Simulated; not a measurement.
SiS₂ in the CdI2 structure, relaxed with r2SCAN+rVV10: 4 runs in a plane-wave code, each a calculation of independent-particle optics. Space group P-3m1 (No. 164), trigonal; conventional cell a = 3.281 Å, c = 5.893 Å, 18.31 Å³ an atom. Si is surrounded by 6 S at 2.31 Å; S is surrounded by 3 Si at 2.31 Å. No spin polarisation and no zero-point or thermal motion; the cell was built from a prototype and may be hypothetical.

```yaml
crystal:
  lattice:
    - [3.28114, 0.00000, 0.00000]
    - [-1.64057, 2.84155, 0.00000]
    - [0.00000, 0.00000, 5.89254]
  atoms:
    - { symbol: Si, position: [0.00000, 0.00000, 0.00000] }
    - { symbol: S, position: [0.33333, 0.66667, 0.22289] }
    - { symbol: S, position: [0.66667, 0.33333, 0.77711] }
```

On meshes this coarse, single peaks can be features of the mesh. No local fields, no excitons; the zone sum runs over the cells of the mesh, and ε∞ includes the bands left out of the spectrum. Up to four peaks are listed, those above 15 % of the tallest and inside the complete range; the four can differ from row to row.

```tsv
functional	k mesh	broadening (eV)	scissors (eV)	range (eV)	direct gap on the mesh before scissors (eV)	ε∞ xx	ε∞ yy	ε∞ zz	complete up to (eV)	tallest peaks of mean ε₂ (eV)
r2SCAN	12×12×4	0.1	0.00	0–13	2.34	7.49	7.49	6.03	5.6	4.30 5.40
LDA	12×12×4	0.1	0.00	0–13	1.82	8.87	8.87	6.95	5.0	2.55 3.80 4.50 4.85
PBE	12×12×4	0.1	0.89 (to HSE06)	0–13	1.96	7.45	7.45	5.96	6.0	4.80 5.50 5.90
```

Task: Estimate from these rows what the further settings give.

| functional | k mesh | broadening (eV) | scissors (eV) | range (eV) |
| --- | --- | --- | --- | --- |
| PBE | 12×12×4 | 0.1 | 0.00 | 0–13 |

Result:
```tsv
functional	k mesh	broadening (eV)	scissors (eV)	range (eV)	direct gap on the mesh before scissors (eV)	ε∞ xx	ε∞ yy	ε∞ zz	complete up to (eV)	tallest peaks of mean ε₂ (eV)
PBE	12×12×4	0.1	0.00	0–13	1.96	8.44	8.44	6.62	5.1	3.95 5.00
```

The fundamental gap is indirect (1.40 eV with PBE on 12×12×4); the table holds the direct one.

Run times: 4 timed runs behind this (inputs of 3 atoms) took 9.5 to 21 s of wall time each, on 4 threads of Arm Neoverse V1. Launch command: `dft run input.yaml --threads 4 --pin off --max-ram 3686MiB --backend cpu --events-out ev --progress --plain --runs-dir out`. The hosts were shared with other jobs. The program was a development build.
